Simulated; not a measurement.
Y2PdO4: competing structures

All numbers below come from an electronic-structure code, DFT PBE, scalar-relativistic, plane waves, PAW. All cells share a 420 eV cutoff and Γ-centred k meshes spaced at most about 0.3 Å⁻¹ (about 0.25 or finer for metals, 2π included). No spin polarisation.

The zero of energy is the elements' standard structures at the same level (O₂ as a molecule); no fitted shifts are applied.

Temperature and zero-point effects are left out. Larger cells and other orderings weren't all tried, so the list isn't exhaustive. Kohn–Sham gaps at this level usually fall short of measured ones.

Invented guesses were relaxed alike, and ends that match in structure were merged. ΔE counts from the first row. Coordination counts O atoms around Pd and Y (those within 1.25 times the shortest such distance or 1.15 times the sum of covalent radii; a plus sign parts nearer from farther groups).

| # | reached from | type and space group | atoms | Å³/atom | coordination | ΔE (meV/atom) | gap on mesh (eV) |
| --- | --- | --- | --- | --- | --- | --- | --- |
| 1 | K2PdF4 type (C2/m) | C2/m (No. 12) | 7 | 13.6 | Y 6, Pd 4 | 0 | 1.65 |
| 2 | La2PdO4 type (I4/mmm) | I4/mmm (No. 139) | 7 | 13.2 | Y 4+4, Pd 4 | 55 | 0.00 |
| 3 | DyTi2Ga4 type (I4/mmm) | I4/mmm (No. 139) | 7 | 13.2 | Y 8, Pd 4 | 191 | 1.22 |

The lowest: Space group C2/m (No. 12), monoclinic, a = 9.312 Å, b = 5.581 Å, c = 3.659 Å, β = 93.2°. Y has 6 O at 2.29–2.32 Å, 1 Pd at 3.11 Å, 2 O at 3.18 Å and 2 Pd at 3.41 Å; Pd has 4 O at 2.04 Å, 2 Y at 3.11 Å and 4 Y at 3.41 Å; O has 1 Pd at 2.04 Å and 3 Y at 2.29–2.32 Å. Its energy over the elements is −2.604 eV/atom. A negative formation energy is needed for stability but isn't enough: competing phases decide. An observed structure of this formula, if there is one, may be missing.

Space group C2/m (No. 12). a = 9.312 Å, b = 5.581 Å, c = 3.659 Å, α = 90.00°, β = 93.22°, γ = 90.00°
| atom | site | symmetry | x | y | z |
| --- | --- | --- | --- | --- | --- |
| Y | 4i | m | 0.3230 | 0.0000 | 0.2621 |
| Pd | 2a | 2/m | 0.0000 | 0.0000 | 0.0000 |
| O | 8j | 1 | 0.3686 | 0.2431 | 0.7684 |

The second: Space group I4/mmm (No. 139), tetragonal, a = 3.967 Å, c = 11.750 Å. Y has 4 O at 2.27 Å, 4 O at 2.70 Å and 4 Pd at 3.35 Å; around Pd lie 4 O at 1.98 Å and 8 Y at 3.35 Å; O on a site of symmetry -4m2 has 4 Y at 2.27 Å; around O on a site of symmetry mmm lie 2 Pd at 1.98 Å and 4 Y at 2.70 Å. Counting O atoms around Pd and Y, the first has Y 6, Pd 4 and the second has Y 4+4, Pd 4. Cells relaxed within their symmetry can be saddle points.

```yaml
crystal:
  lattice:
    - [-1.98372, 1.98372, 5.87477]
    - [1.98372, -1.98372, 5.87477]
    - [1.98372, 1.98372, -5.87477]
  atoms:
    - { symbol: Y, position: [0.65580, 0.65580, 0.00000] }
    - { symbol: Y, position: [0.34420, 0.34420, 0.00000] }
    - { symbol: Pd, position: [0.00000, 0.00000, 0.00000] }
    - { symbol: O, position: [0.75000, 0.25000, 0.50000] }
    - { symbol: O, position: [0.25000, 0.75000, 0.50000] }
    - { symbol: O, position: [0.50000, 0.00000, 0.50000] }
    - { symbol: O, position: [0.00000, 0.50000, 0.50000] }
```

Some candidate types were left out of the draw beforehand, so a known form may be missing.
